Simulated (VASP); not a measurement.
The system is HoN.

```xyz
2
Lattice="2.9492 0.0000 0.0000 0.0000 2.9492 0.0000 0.0000 0.0000 2.9492" Properties=species:S:1:pos:R:3 pbc="T T T"
Ho    0.0000    0.0000    0.0000
N     1.4746    1.4746    1.4746
```

The cell comes from a database or a generator and needn't be the stable form of this composition.

Base run:

- Program: VASP 6.6.1
- Functional: r2SCAN
- Potentials or basis: VASP PAW PBE potentials, release 64 (Ho, N)
- Cutoff: 520 eV
- k mesh: 6 × 6 × 6
- Occupations: gaussian, width 0.05 eV
- Spin: collinear spin, ferromagnetic start
- Starting moments: [4.0, 0.0] μB
- Hubbard terms: Ho f U = 4 eV

Its results: pressure 2.1 GPa; site moments Ho +3.81; N +0.10 μB.

**Question.** The run is repeated on the same cell with these changes: further incar settings from ALGO = Normal; EDIFF = 1e-07; NBANDS = 24 to ALGO = Normal; EDIFF = 1e-06; fixed moment from none to 2 μB. What comes out?

**Answer.** Pressure 4.6 GPa; site moments Ho +2.28; N -0.27 μB.

Caveats: the magnetic or orbital state may not be the lowest; the PAW data sets were made with another functional, which shifts forces and pressure a little; the moment is held away from its start (some runs); the total moment is fixed, so each spin has its own Fermi level (some runs).

Timing: of two timed runs behind this (r2SCAN+U single point; inputs of 2 atoms), the shorter took 2.5 min of wall time and the longer 2.8 min, on one MPI rank of Intel Xeon Platinum 8488C (Sapphire Rapids). Launch command: `mpirun -np 1 vasp_std > vasp.out`. The hosts were shared with other jobs.
